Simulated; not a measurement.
## Na₃RhN₆O₁₂ — ¹⁷O NMR of the central transition

Cell: a structure deposited in the COD, its atoms then relaxed with PBE in this cell.

Space group R-3m:H (No. 166); a = 7.9601, c = 14.8191 Å, γ = 120.00°.

| site | Wyckoff | site symmetry | x | y | z |
| --- | --- | --- | --- | --- | --- |
| Na1 | 3b | -3m | 0.0000 | 0.0000 | 0.5000 |
| Na2 | 6c | 3m | 0.0000 | 0.0000 | 0.2663 |
| Rh | 3a | -3m | 0.0000 | 0.0000 | 0.0000 |
| N | 18h | .m | 0.7928 | 0.5857 | 0.4104 |
| O11 | 18h | .m | 0.7914 | 0.5828 | 0.4938 |
| O17 | 18h | .m | 0.8725 | 0.7449 | 0.3708 |

One atom of each set is listed; the run and its k-mesh use a cell of 22 atoms with edges of 6.75, 6.75, 6.75 Å.

Computed with an electronic-structure code: DFT, r2SCAN, plane waves and PAW, scalar-relativistic, 500 eV cutoff, Γ-centred 4×4×4 k-points, Fermi–Dirac smearing 0.02 eV.

¹⁷O has I = 5/2 and Q = -25.58 mb (Pyykkö 2018); at 23.5 T its Larmor frequency is ν₀ = 135.7 MHz. Only the quadrupole interaction is simulated: positions count from each site's isotropic chemical shift, and J coupling is left out, as are shift anisotropy and dipolar coupling, which fast spinning averages.

(1) Simulate the second-order pattern (fast magic-angle spinning, Gaussian broadening 0.5 kHz) of site O11 (1 N at 1.24 Å; also 2 Na at 2.33–2.88 Å, 1 Rh at 2.93 Å).

## Answers

(1) The calculation gives C_Q = 12.6 MHz and η = 0.63, so ν_Q = 1.90 MHz and the centre of gravity lies at -58.9 ppm (-8.00 kHz).

```
offset (kHz)  height
      -19.81       0
      -19.14       1
      -18.48       7
      -17.81       8
      -17.15       8
      -16.48       9
      -15.82      16
      -15.15      23
      -14.49      25
      -13.83      26
      -13.16      28
      -12.50      30
      -11.83      33
      -11.17      38
      -10.50      65
       -9.84     100
       -9.18      75
       -8.51      69
       -7.85      70
       -7.18      80
       -6.52      86
       -5.85      65
       -5.19      55
       -4.53      49
       -3.86      45
       -3.20      42
       -2.53      39
       -1.87      37
       -1.20      35
       -0.54      25
        0.12       2
        0.79       0
```

The largest force is 0.6 eV/Å, so the atoms aren't at the calculated equilibrium and relaxing them would move these values.

The run behind this (22 atoms in its input) needed 56 s (wall time) on one thread of Arm Neoverse V2. Launch command: `dft run input.yaml --threads 1 --pin off --max-ram 3072MiB --backend cpu --events-out ev --progress --plain --runs-dir out`. The host was shared, and the program was a development build.
